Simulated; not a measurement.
Structure search for Ti3Al4Ni

Computed with an electronic-structure code, DFT PBE, scalar-relativistic, plane waves, PAW. Settings: cutoff 420 eV, Γ-centred meshes spaced at most about 0.3 Å⁻¹, and about 0.25 Å⁻¹ or finer for metals (2π included), Gaussian smearing. No spin polarisation.

The zero of energy is the elements' standard structures at the same level; no fitted shifts are applied.

All energies are static (0 K, no zero-point motion). The comparison covers the computed candidates alone.

Invented guesses were relaxed alike, and ends that match in structure were merged. ΔE counts from the first row. Coordination counts all near atoms (those within 1.25 times the shortest distance at each site; a plus sign parts nearer from farther groups; a slash parts the counts of unlike sites). The ends were matched against large subsets of the Crystallography Open Database and the Materials Project, so a missing match doesn't prove that a structure is unreported.

```json
{"#": "1", "reached from": "Ti/Ni ordered on a cell of AlNi", "type and space group": "P4/mmm (No. 123)", "atoms": "8", "Å³/atom": "15.2", "coordination": "Ti 12/12+1, Al 12/4+9, Ni 8+4", "ΔE (meV/atom)": "0", "gap on mesh (eV)": "0.00", "in databases": "no match"}
{"#": "2", "reached from": "Ti/Ni ordered on a cell of TiAl", "type and space group": "P4/mmm (No. 123)", "atoms": "8", "Å³/atom": "15.3", "coordination": "Ti 12, Al 12, Ni 8+4", "ΔE (meV/atom)": "92", "gap on mesh (eV)": "0.00", "in databases": "no match"}
{"#": "3", "reached from": "Ti/Ni ordered on a cell of AlNi", "type and space group": "Im-3m (No. 229)", "atoms": "8", "Å³/atom": "15.3", "coordination": "Ti 8+6, Al 8+6, Ni 8+6", "ΔE (meV/atom)": "138", "gap on mesh (eV)": "0.00", "in databases": "no match"}
```

The lowest: Space group P4/mmm (No. 123), tetragonal, a = 2.837 Å, c = 15.102 Å. Ti on a site of symmetry 4/mmm has 4 Ti at 2.84 Å and 8 Al at 2.86 Å; Ti on a site of symmetry 4mm is surrounded by 8 Al at 2.83–2.86 Å and 4 Ti at 2.84 Å; Al on its first site has 4 Al at 2.84 Å and 8 Ti at 2.86 Å; Al on its second site is surrounded by 4 Ni at 2.50 Å, 4 Ti at 2.83 Å and 5 Al at 2.84–2.97 Å; Ni is surrounded by 8 Al at 2.50 Å and 4 Ni at 2.84 Å. Its energy over the elements is −0.48 eV/atom. It lies below the elements, which doesn't yet make it stable against other compounds or structures. An observed structure of this formula, if there is one, may be missing.

```xyz
8
Lattice="2.8367 0.0000 0.0000 0.0000 2.8367 0.0000 0.0000 0.0000 15.1015" Properties=species:S:1:pos:R:3 pbc="T T T"
Ti    0.0000    0.0000    0.0000
Ti    0.0000    0.0000    4.0663
Ti    0.0000    0.0000   11.0352
Al    1.4183    1.4183    2.0335
Al    1.4183    1.4183    6.0655
Al    1.4183    1.4183    9.0360
Al    1.4183    1.4183   13.0680
Ni    0.0000    0.0000    7.5508
```

The second: Space group P4/mmm (No. 123), tetragonal, a = 5.820 Å, c = 3.620 Å. Around Ti on a site of symmetry 4/mmm lie 8 Al at 2.86 Å and 4 Ti at 2.91 Å; around Ti on a site of symmetry mmm lie 8 Al at 2.74 Å, 2 Ni at 2.91 Å and 2 Ti at 2.91 Å; Al is surrounded by 2 Ni at 2.63 Å, 2 Al at 2.69 Å, 6 Ti at 2.74–2.86 Å and 2 Al at 3.13 Å; around Ni lie 8 Al at 2.63 Å and 4 Ti at 2.91 Å. Counting all near atoms, the first has Ti 12/12+1, Al 12/4+9, Ni 8+4 and the second has Ti 12, Al 12, Ni 8+4. Shaken at random and relaxed again, row 1 came back. Cells without such a test can be saddle points. Some candidate types were left out of the draw beforehand, so a known form may be missing.
